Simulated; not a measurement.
**TlSbS2: a single-point run**

Wanted: a converged single-point run for TlSbS2, and a check of what comes out. The structure is shown as the input types it. The cell is built on a prototype (ordering on rocksalt) and needn't be the phase found in nature.

Program: an electronic-structure code. Level of theory: density functional or hybrid calculation with the settings of its input, plane waves (as first typed). These are calculated values, not measurements.

2 further runs of the same task are left out: 1 for a known fault of the program, 1 that didn't finish.

## 1. The system as given

It takes space group P4/mmm (No. 123, tetragonal). Conventional cell: a = 4.088 Å, b = 4.088 Å, c = 5.792 Å, α = 90.00°, β = 90.00°, γ = 90.00°. Tl (site symmetry 4/mmm) is surrounded by 6 S at 2.89 to 2.90 Å. S (site symmetry 4/mmm) is surrounded by 4 Sb at 2.89 Å and 2 Tl at 2.90 Å. Sb (site symmetry 4/mmm) is surrounded by 6 S at 2.89 to 2.90 Å. S (site symmetry 4/mmm) is surrounded by 4 Tl at 2.89 Å and 2 Sb at 2.90 Å.

As a file:

```
Tl S Sb
1.0
     4.08833    0.00000    0.00000
     0.00000    4.08833    0.00000
     0.00000    0.00000    5.79161
Tl S Sb
1 2 1
Direct
  0.00000 0.00000 0.00000
  0.00000 0.00000 0.50000
  0.50000 0.50000 0.00000
  0.50000 0.50000 0.50000
```

## 2. Running it

Contents of input.yaml:

```yaml
crystal:
  lattice:
    - [4.088334431, 0.0, 0.0]
    - [0.0, 4.088334431, 0.0]
    - [0.0, 0.0, 5.7916131716]
  atoms:
    - { symbol: Tl, position: [0.0, 0.0, 0.0] }
    - { symbol: S, position: [0.0, 0.0, 0.5] }
    - { symbol: Sb, position: [0.5, 0.5, 0.5] }
    - { symbol: S, position: [0.5, 0.5, 0.0] }
kpoints:
  mp_grid: { grid: [1, 1, 1] }
hamiltonian:
  xc: pbe
scf:
  occupations: { method: fermi_dirac, width: 0.02 }
  n_extra_bands: 5
output:
  forces: true
  stress: true
  eigenvalues: true
```

Launch:

```
> dft run input.yaml --threads 4 --pin off --max-ram 3686MiB --backend cpu --events-out ev --progress --plain --runs-dir out
```

What happens when this is run?

This run ends as converged. Convergence says nothing about whether the input makes sense.

In the input, kpoints.mp_grid.grid is [1, 1, 1]. Band dispersion is ignored when only one k-point is used.

The test: set kpoints.mp_grid.grid to [4, 4, 4].

Timing: of two timed runs behind this (inputs of 4 atoms), the shorter needed 0.4 s of wall time and the longer 1.1 s, on 4 threads (processor not recorded). Of these: PBE single point, 1.1 s. The program was a development build.
